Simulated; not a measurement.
# EuRhGe3: the cost of one run

Computed with an electronic-structure code (DFT PBE, scalar-relativistic, plane waves, PAW, unless a step's input says otherwise).

### Step 1. The system as given

The structure is tetragonal, space group I4mm (No. 107). Conventional cell: a = 4.438 Å, b = 4.438 Å, c = 10.135 Å, α = 90.00°, β = 90.00°, γ = 90.00°. Around Eu (site symmetry 4mm) lie 12 Ge at 3.25 to 3.43 Å and 5 Rh at 3.50 to 3.51 Å. Around Ge (site symmetry 2mm) lie 2 Rh at 2.46 Å and 2 Ge at 2.74 Å. Ge (site symmetry 4mm) has 1 Rh at 2.40 Å and 4 Ge at 2.74 Å as nearest neighbours. Rh (site symmetry 4mm) has 5 Ge at 2.40 to 2.46 Å as nearest neighbours.

Structure file:

```xyz
5
Lattice="-2.2192 2.2192 5.0677 2.2192 -2.2192 5.0677 2.2192 2.2192 -5.0677" Properties=species:S:1:pos:R:3 pbc="T T T"
Eu    0.0000    0.0000    0.0237
Ge    2.2192    0.0000    2.4789
Ge    0.0000    2.2192    2.4789
Ge    0.0000    0.0000    5.9373
Rh    0.0000    0.0000    3.5324
```

This cell comes from an earlier session at PBE: 19.966 Å³/atom at -0.01 GPa, on a 12×12×12 mesh.

### Step 2. Ferromagnetic, larger cell

The input, input.yaml:

```yaml
crystal:
  lattice:
    - [4.4383387701, 0.0, 0.0]
    - [0.0, 4.4383387701, 0.0]
    - [0.0, 0.0, 10.1354852238]
  atoms:
    - { symbol: Eu, position: [0.0, 0.0, 0.0023381779], spin: 7.0 }
    - { symbol: Ge, position: [0.5, 0.0, 0.2445753434] }
    - { symbol: Ge, position: [0.0, 0.5, 0.2445753434] }
    - { symbol: Ge, position: [0.0, 0.0, 0.5857919966] }
    - { symbol: Rh, position: [0.0, 0.0, 0.3485191487] }
    - { symbol: Eu, position: [0.5, 0.5, 0.5023381779], spin: 7.0 }
    - { symbol: Ge, position: [1.0, 0.5, 0.7445753434] }
    - { symbol: Ge, position: [0.5, 1.0, 0.7445753434] }
    - { symbol: Ge, position: [0.5, 0.5, 1.0857919966] }
    - { symbol: Rh, position: [0.5, 0.5, 0.8485191487] }
basis:
  ecutwfc: 420
  ecutrho_ratio: 4
kpoints:
  mp_grid: { grid: [8, 8, 4] }
hamiltonian:
  xc: pbe
scf:
  occupations: { method: gaussian, width: 0.05 }
  lower_state_search: "off"
output:
  forces: true
  stress: true
  eigenvalues: true
  populations: true
magnetization:
  spin_polarized: true
```

The run is started by

```
dft run input.yaml --threads 4 --pin off --max-ram 10240MiB --backend cpu --events-out ev --progress --plain --runs-dir out
```

**Question.** How long does this run take on 4 threads of Arm Neoverse V1, shared host, and how much memory does it need?

About 2.5 min, with a peak of 1.5 GiB.
